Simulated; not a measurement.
This CaAs2 structure is the end of a relaxation. The cell was found from a structure generator's guess, not taken from experiment.

These are results of an electronic-structure code, DFT PBE, scalar-relativistic, plane waves, PAW, not measurements. Cutoff 420 eV, Γ-centred mesh, Gaussian smearing, no spin polarisation.

```yaml
crystal:
  lattice:
    - [2.02612, -4.78053, 0.00000]
    - [2.02612, 4.78053, 0.00000]
    - [0.00000, 0.00000, 4.26105]
  atoms:
    - { symbol: Ca, position: [0.00000, 0.00000, 0.00000] }
    - { symbol: As, position: [0.50000, 0.00000, 0.68192] }
    - { symbol: As, position: [0.00000, 0.50000, 0.31808] }
```

The zero of energy is the elements' standard structures at the same level; no fitted shifts are applied.

Question: Find its symmetry and describe it.

Answer: C222 (No. 21). Conventional cell: a = 4.052 Å, b = 9.561 Å, c = 4.261 Å. Ca has 4 As at 2.93 Å; As is surrounded by 2 As at 2.55 Å and 2 Ca at 2.93 Å.

Question: How far does it lie from the elements in energy?

Answer: −0.49 eV/atom. Whether it is stable depends on the other phases of the system, which aren't compared here.

Question: Is it a metal?

Answer: Yes, bands cross the Fermi level on the 12×12×10 mesh.

The last run used a 12×12×10 mesh (in the run's order of axes) for its 3-atom cell and Gaussian smearing of 0.10 eV. The reference form of As is held partly by dispersion forces, which this level lacks. Symmetry constrained the relaxation, so the result can be a saddle point.

Wall times with 3 atoms in the input, where recorded: PBE single point, 11 s; PBE cell relaxation (2 runs), 3.5 to 11 min each. They ran on one thread of Intel Xeon at 2.5 GHz (Skylake/Cascade Lake). Launch command: `dft run input.yaml --threads 1 --pin off --max-ram 2560MiB --backend cpu --events-out ev --progress --plain --runs-dir out`. Each time covers all that its run computed. The hosts were shared, so the times are rough. The program was a development build.
